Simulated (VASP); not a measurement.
Runs of VASP 6.6.1 on NiTe2. Symmetry: R-3m, No. 166, trigonal system. Conventional cell: a = 3.894 Å, b = 3.894 Å, c = 17.658 Å, α = 90.00°, β = 90.00°, γ = 120.00°. Ni (site symmetry -3m) has 6 Te at 2.67 Å as nearest neighbours. Te (site symmetry 3m) has 3 Ni at 2.67 Å as nearest neighbours. The cell was built by a generator and needn't be a form met in nature.

| spin | fixed moment (μB) | gap on the mesh (eV) | pressure (GPa) | moment (μB) | largest force (eV/Å) |
| --- | --- | --- | --- | --- | --- |
| collinear, zero start | - | none | -5.7 | 0.00 | 0.82 |
| collinear, ferromagnetic start | - | none | -4.7 | 0.49 | 0.59 |
| collinear, ferromagnetic start | 0 | - | -5.8 | 0.00 | 0.82 |
| collinear, random start | - | none | (a) | 0.49 | 0.59 |

Alike in all rows: task single point; level PBE+U; potentials or basis VASP PAW PBE potentials, release 64 (Ni, Te); Ni d U = 4 eV; cell as given; k mesh 6 × 6 × 6; cutoff (eV) 520; smearing gaussian 0.05 eV.

Task: Estimate the missing entries.

Result: (a) -4.6.

Caveats: the U is typed as a test and isn't derived for this compound; a cell with one magnetic atom can't hold antiferromagnetic order, which such compounds often take (some runs); the total moment is fixed, so each spin has its own Fermi level (some runs).

A k mesh can miss the band edges, and the runs leave out spin-orbit coupling on Te.

A gap of «none» marks a metal or a gap under the smearing width.

Run times: 4 timed runs behind this (PBE+U single point; inputs of 3 atoms) took 3.7 to 11 min of wall time each, on one MPI rank of Intel Xeon Platinum 8375C (Ice Lake). Launch command: `mpirun -np 1 vasp_std > vasp.out`. The hosts were shared with other jobs, which can slow a run.
